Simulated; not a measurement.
# Al3GaN4: the band gap up the ladder of functionals

One table from this session's results is given with a row withheld; the runs are named, their logs left out.

Code: an electronic-structure code. PAW datasets, plane waves. The cell comes from a prototype generator: it can be a known phase or a hypothetical one. Spin polarisation is off.

**The structure to begin with**

The cell was relaxed beforehand with r2SCAN.

Space group P3m1 (No. 156), trigonal; a = 3.125 Å, c = 10.073 Å in the conventional setting, 10.65 Å³ an atom. Near Al stand 4 N at 1.89–1.90 Å; near Al stand 4 N at 1.90 Å; near Ga stand 4 N at 1.92–1.97 Å; near N stand 4 Al at 1.90 Å.

Structure file:

```
Al Ga N
1.0
     3.12506    0.00000    0.00000
    -1.56253    2.70638    0.00000
     0.00000    0.00000   10.07340
Al Ga N
3 1 4
Direct
  0.33333 0.66667 0.00187
  0.33333 0.66667 0.49509
  0.66667 0.33333 0.24866
  0.66667 0.33333 0.74942
  0.33333 0.66667 0.19023
  0.33333 0.66667 0.68332
  0.66667 0.33333 0.43692
  0.66667 0.33333 0.94451
```

The first run:

input.yaml

```yaml
crystal:
  lattice:
    - [3.1250569328, 0.0, 0.0]
    - [-1.5625284664, 2.7063786921, 0.0]
    - [0.0, 0.0, 10.073402182]
  atoms:
    - { symbol: Al, position: [0.3333333333, 0.6666666667, 0.0018689427] }
    - { symbol: Al, position: [0.3333333333, 0.6666666667, 0.495086408] }
    - { symbol: Al, position: [0.6666666667, 0.3333333333, 0.2486614902] }
    - { symbol: Ga, position: [0.6666666667, 0.3333333333, 0.7494173187] }
    - { symbol: "N", position: [0.3333333333, 0.6666666667, 0.1902260298] }
    - { symbol: "N", position: [0.3333333333, 0.6666666667, 0.6833152002] }
    - { symbol: "N", position: [0.6666666667, 0.3333333333, 0.4369173732] }
    - { symbol: "N", position: [0.6666666667, 0.3333333333, 0.9445072372] }
kpoints:
  mp_grid: { grid: [12, 12, 4] }
  band_path:
    path:
      - [[0.0, 0.0, 0.0], [0.5, -3.245578703139e-18, -1.184066457359e-18], [0.3333333333333, 0.3333333333333, -2.368132914719e-18], [0.0, 0.0, 0.0], [-1.775269425739e-50, 1.235895322647e-36, 0.5], [0.5, -3.331028590292e-18, 0.5], [0.3333333333333, 0.3333333333333, 0.5], [-1.775269425739e-50, 1.235895322647e-36, 0.5]]
      - [[0.5, -3.331028590292e-18, 0.5], [0.5, -3.245578703139e-18, -1.184066457359e-18]]
      - [[0.3333333333333, 0.3333333333333, 0.5], [0.3333333333333, 0.3333333333333, -2.368132914719e-18]]
    npoints: 10
hamiltonian:
  xc: pbe
scf:
  occupations: { method: fermi_dirac, width: 0.02 }
  n_extra_bands: 6
output:
  forces: true
  stress: true
  eigenvalues: true
```

Command:

```sh
$ dft run input.yaml --threads 4 --pin off --max-ram 6451MiB --backend cpu --events-out ev --progress --plain --runs-dir out
```

Steps of the session up to this table: PBE bands along the symmetry lines; r2SCAN at the same geometry; HSE06 at the same geometry; Single point with PBE+SOC; Single point with PBE0.

One of the session's tables, all rows but one given; the rest of the session is left out.

```
  level  gap (eV)
    PBE      3.37
 r2SCAN      3.91
  HSE06         ?
PBE+SOC      3.36
   PBE0      5.42
```

Q: Estimate the row for HSE06 from the others.

**Answer.** gap (eV): 4.70. In the column «gap (eV)» it lies between r2SCAN (3.91) and PBE0 (5.42).

Meshes: PBE 12×12×4, r2SCAN 12×12×4, HSE06 6×6×2, PBE+SOC 12×12×4, PBE0 6×6×2

PBE reaches 72 % of the HSE06 value, and r2SCAN 83 %. PBE0 lies 0.72 eV above HSE06, which differs from it by screening the long-range exchange.

To keep in mind: Warnings in the runs' records: stress scf threshold loose, stress exchange threshold loose.

Timing: 5 timed runs behind this (inputs of 8 atoms) needed 6.9 to 47 s of wall time each (median 33 s), on 4 threads of Arm Neoverse V1. Of these: PBE band structure, 6.9 s; r2SCAN single point, 10 s; PBE0 single point, 46 s; HSE06 single point, 47 s. This isn't a like-for-like benchmark. The hosts were shared, so the times are rough. The program was a development build.
